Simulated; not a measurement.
# RhAu: can entropy hold this alloy together?

All numbers below come from DFT PBE, scalar-relativistic, plane waves, PAW.

Settings: cutoff 420 eV, Γ-centred mesh 6×6×6 on the computed 16-atom cell, Gaussian smearing of 0.10 eV; no spin polarisation.

Cells of 16 atoms on a fcc lattice, 8 Rh, 8 Au, each occupation relaxed without symmetry on a coarser mesh and computed once more. α is the first-shell Warren–Cowley parameter of unlike pairs (negative: unlike neighbours in excess, 0: random). ΔH counts from the elements in their standard crystals. 1 further occupation drawn came out the same as one of these and is left out.

| cell | α | ΔH (meV/atom) | V (Å³/atom) | rms shift from sites (Å) |
| --- | --- | --- | --- | --- |
| 1 | 0.00 | 160 | 16.06 | 0.09 |
| 2 | -0.17 | 195 | 15.94 | 0.07 |

Weigh the mixing energy against the ideal entropy.

Ideal mixing gives S = −k_B Σ x ln x = 0.693 k_B per atom (5.8 J/(mol K)), worth 60 meV/atom at 1000 K. The cell nearest to random, 1, has ΔH = 160 meV/atom. Against the pure elements it breaks even at T = ΔH/S = 2670 K, beyond the melting of most metals, so a solid solution isn't expected. ΔH includes the cost of putting the elements on this lattice where they prefer another, and what the coarser relaxation leaves, which can only raise it; vibrational entropy is left out. An error of 8 meV/atom in ΔH, as mesh and relaxation can leave, moves such a temperature by 130 K, and the spread of these cells, 35 meV/atom, by 590 K.

Does the alloy prefer like or unlike neighbours?

Across α from -0.17 to 0.00 the energy spans 35 meV/atom, a slope of -212 meV/atom per unit of α. Higher α is lower in energy: like neighbours are favoured, a tendency to cluster, which fits the positive ΔH. With 2 cells this is a hint: farther shells and local relaxation also differ between them.

The final mesh leaves forces up to 0.11 eV/Å and stresses up to 1.0 GPa.

Spin–orbit coupling is left out, which can shift energies with elements as heavy as these.

Cost: 5 runs of about 12 core-minutes in all (earlier runs that led there not counted), on Intel Xeon 6975P-C (Granite Rapids) (shared hosts).